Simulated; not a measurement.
# All-electron card of AsP

```
As P
1.0
     0.00000    2.92224    2.92224
     2.92224    0.00000    2.92224
     2.92224    2.92224    0.00000
As P
1 1
Direct
  0.00000 0.00000 0.00000
  0.25000 0.25000 0.25000
```

Atoms are numbered in the order listed.

The cell was built from the zincblende type and relaxed in the same program, and has space group F-43m; it needn't be a known or the stable phase.

Methods: DFT, PBE, all-electron LAPW, scalar-relativistic; DFT, PBE, PAW with the program's default frozen-core files, scalar-relativistic.

For LAPW: a Γ-centred 12×12×12 k mesh, Fermi–Dirac smearing of 0.05 eV, basis error target 0.25 meV/atom, no spin polarisation. PAW takes a cutoff of 420 eV at this cell. The runs share mesh, smearing and spin set-up. Values come from LAPW unless marked.

```
Band gap                                                                                                               : none: bands cross the Fermi level, a metal
Density of states at the Fermi level (0.2 eV bin)                                                                      : 0.94 states/eV per cell
Löwdin charges (with 0.11 e of the cell spilling out of the atomic basis, so their sizes and signs hang on that basis) : As1 0.16, P2 -0.04 e
Bader charges (from the PAW run)                                                                                       : As1 +0.22, P2 -0.22 e
Volume per atom                                                                                                        : 24.95 Å³
Pressure at this cell                                                                                                  : 0.02 GPa
```

Time and hardware: of two timed runs behind this (inputs of 2 atoms), the shorter needed 28 s of wall time and the longer 43 s, on one thread (processor not recorded). The program was a development build.
